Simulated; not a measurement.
Ionic part of the dielectric constant of Li2ClF, mode by mode

These are results of DFT PBE, scalar-relativistic, plane waves, PAW, not measurements. Cutoff 420 eV, 9×9×4 k-points (Γ-centred), fixed occupations. No spin polarisation. Phonons by linear response, acoustic sum rule imposed.

The structure is trigonal, space group P3m1 (No. 156). The conventional cell has a = 3.555 Å, b = 3.555 Å, c = 5.680 Å, α = 90.00°, β = 90.00°, γ = 120.00°. Li (site symmetry 3m) is surrounded by 3 F at 2.11 Å and 1 Cl at 2.41 Å. Li (site symmetry 3m) is surrounded by 1 F at 1.83 Å. Cl (site symmetry 3m) is surrounded by 4 Li at 2.27 to 2.41 Å. Around F (site symmetry 3m) lie 4 Li at 1.83 to 2.11 Å.

The cell was built by swapping an element in a database structure (itself possibly hypothetical) and relaxing; it need not be the stable form of this composition.

The primitive cell has V = 62.19 Å³ and ε∞,zz = 2.201. Each polar mode adds Δε = (4.92064×10⁷/V)·S/ν² along z, with S its oscillator strength in e²/amu, ν in cm⁻¹ and V in Å³.

Question: From these modes, find each Δε and ε0,zz.
```
ν (cm⁻¹) S_zz (e²/amu)
   242.4        0.06091
   350.9         0.2958
   518.1        0.09273
```

Answer:
| ν (cm⁻¹) | Δε |
| --- | --- |
| 242.4 | 0.82 |
| 350.9 | 1.90 |
| 518.1 | 0.27 |

The sum is 2.994, so ε0,zz = 5.20; the run's tensor has 5.20.

Question: Where do the longitudinal modes lie for a wave vector along z?

Answer: At 257, 449, 586 cm⁻¹. The Lyddane–Sachs–Teller product Π(ν_LO/ν_TO)² = 2.36 matches ε0/ε∞ = 2.36.

The PBE phonon run behind this took 71 s on one thread (processor not recorded). The program was a development build.
